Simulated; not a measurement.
Theory: DFT PBE, scalar-relativistic, plane waves, PAW. All cells share a 420 eV cutoff and Γ-centred k meshes spaced at most about 0.3 Å⁻¹ (about 0.25 or finer for metals, 2π included). No spin polarisation in the final relaxations.

All energies are static (0 K, no zero-point motion).

Compare these two cells of AlBSb₂, each relaxed at this level.

1.

```xyz
4
Lattice="4.0229 0.0000 0.0000 0.0000 4.0229 0.0000 0.0000 0.0000 5.9252" Properties=species:S:1:pos:R:3 pbc="T T T"
Al    0.0000    0.0000    0.0000
B     2.0114    2.0114    2.9626
Sb    2.0114    0.0000    4.2286
Sb    0.0000    2.0114    1.6967
```

2.

```xyz
4
Lattice="4.0265 0.0000 0.0000 -2.0133 3.4871 0.0000 0.0000 0.0000 6.8459" Properties=species:S:1:pos:R:3 pbc="T T T"
Al    2.0133    1.1624    3.4609
B     0.0000    2.3247    0.0254
Sb    2.0133    1.1624    6.1600
Sb    0.0000    2.3247    2.3353
```

**Question.** Which would you expect to be lower, and how large is the difference?

**Answer.** Cell 1 is lower, by 30 meV/atom. Cell 1 has Al and B ordered on zinc blende sites, space group P-4m2 (No. 115), 24.0 Å³/atom and no gap on its mesh; cell 2 has Al and B ordered on wurtzite sites, space group P3m1 (No. 156), 24.0 Å³/atom and no gap. Even the lower one lies +0.28 eV/atom against the reference forms of the elements (uncorrected), so neither is stable at this level. In cell 1, around Al lie 4 Sb at 2.63 Å; around B lie 4 Sb at 2.38 Å; Sb is surrounded by 2 B at 2.38 Å and 2 Al at 2.63 Å. In cell 2, Al has 4 Sb at 2.58–2.70 Å; around B lie 4 Sb at 2.31–2.43 Å; around Sb on its first site lie 3 B at 2.43 Å and 1 Al at 2.70 Å; 1 more site not described. Both come from invented guesses.

Spin–orbit coupling, which can matter for Sb, is left out. The zero gap of P-4m2, P3m1 may come from the functional, which often closes small gaps, or the cell may be a true semimetal. Cells relaxed within their symmetry can be saddle points.

Run times: of two of the runs behind this (PBE cell relaxation; inputs of 4 atoms), the shorter took 2.2 min of wall time and the longer 2.9 min, on one thread of AMD EPYC 7R43 (Zen 3). Launch command: `dft run input.yaml --threads 1 --pin off --max-ram 2560MiB --backend cpu --events-out ev --progress --plain --runs-dir out`. The hosts were shared, so the times are rough. The program was a development build.
